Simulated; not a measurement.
Theory: DFT PBE, scalar-relativistic, plane waves, PAW. All cells share a 420 eV cutoff and Γ-centred k meshes spaced at most about 0.3 Å⁻¹ (about 0.25 or finer for metals, 2π included). No spin polarisation.

Temperature and zero-point effects are left out.

Question: Order these relaxed structures of Ge₂Te₃O by energy, lowest first, with the energy over the lowest of them.
A.

```xyz
6
Lattice="3.8427 0.0000 0.0000 -1.9213 3.3278 0.0000 0.0000 0.0000 10.7294" Properties=species:S:1:pos:R:3 pbc="T T T"
Ge    0.0000    2.2186    1.1296
Ge    1.9213    1.1093    9.5998
Te    0.0000    0.0000    5.3647
Te    1.9213    1.1093    3.0163
Te    0.0000    2.2186    7.7131
O     0.0000    0.0000    0.0000
```

B.

```xyz
6
Lattice="3.5916 0.0000 0.0000 0.0000 3.5916 0.0000 0.0000 0.0000 11.3494" Properties=species:S:1:pos:R:3 pbc="T T T"
Ge    0.0000    1.7958    8.7663
Ge    1.7958    0.0000    2.5830
Te    1.7958    1.7958    0.0000
Te    0.0000    1.7958    3.9654
Te    1.7958    0.0000    7.3840
O     0.0000    0.0000    0.0000
```

C.

```xyz
6
Lattice="3.4898 2.0148 3.3457 -3.4898 2.0148 3.3457 0.0000 -4.0297 3.3457" Properties=species:S:1:pos:R:3 pbc="T T T"
Ge    0.0000    0.0000    6.3553
Ge    0.0000    0.0000    3.6818
Te    0.0000   -2.0148    1.6729
Te   -1.7449    1.0074    1.6729
Te    1.7449    1.0074    1.6729
O     0.0000    0.0000    0.0000
```

Answer: A (0 meV/atom), B (66 meV/atom), C (230 meV/atom). Forms: A P-3m1; B P-4m2; C R-3m. Counting Ge or Te atoms around O (for each partner element, those within 1.25 times its shortest distance or 1.15 times the sum of covalent radii, where it is the nearest in units of that sum or under 1.3; the shortest distance is added where it is long for a bond): A has O 6 from 2.5 Å; B has O 4 from 2.5 Å; C has O 6 from 2.6 Å. All come from invented guesses. The lowest form computed isn't among them: it has space group P6/mmm (No. 191), 36.8 Å³/atom and lies 119 meV/atom below the best shown. Even the lowest of the cells shown lies +0.04 eV/atom against the elements.

No dispersion correction is applied, so the spacing and binding between layers, chains or molecules are poorly described (P-4m2), and this can change margins and order among such cells. Spin–orbit coupling, which can matter for Te, is left out. Cells relaxed within their symmetry can be saddle points. Some candidate types were left out of the draw beforehand, so a known form may be missing.
